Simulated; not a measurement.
Computed with an electronic-structure code (plane waves, PAW, 420 eV cutoff): PBE, scalar-relativistic, no spin polarisation, 10×10×10 k-mesh, Gaussian smearing of 0.05 eV. The datasets are the program's generated set soft_2.

The calculation on YX, where X is one element, gave:

```
Space group                                           : Fm-3m (No. 225)
Conventional cell                                     : a = 6.168 Å, b = 6.168 Å, c = 6.168 Å, α = 90.00°, β = 90.00°, γ = 90.00°
Volume                                                : 29.33 Å³/atom
Band gap                                              : zero (metallic)
Density of states at the Fermi level                  : 0.62 states/(eV·atom)
Bader charges                                         : Y 1.53; X -1.53 e
Formation energy from the elements (0 K, uncorrected) : -1.32 eV/atom
Bulk modulus (Birch–Murnaghan)                        : 62 GPa
Pressure derivative B0′                               : 4.4
```

Sites: Y on 4b, X on 4a.

Question: Which element is X?
A. Sn
B. Te
C. Sb
D. I

Answer: B. X is Te, so the compound is YTe.

The start was a prototype's sites filled with these elements; the Crystallography Open Database holds the compound in this structure.

No spin–orbit coupling, a notable omission for heavy elements. The cell is a metal with an odd number of electrons, and spin polarisation wasn't tried.

Timing: 8 of the runs behind this (PBE single point; inputs of 2 atoms) took 1 to 7.7 s of wall time each (median 1.1 s), on 2 threads of Arm Neoverse V2. Launch command: `dft run input.yaml --threads 2 --pin off --max-ram 2662MiB --backend cpu --events-out ev --progress --plain --runs-dir out`. The hosts were shared, so the times are rough. The program was a development build.
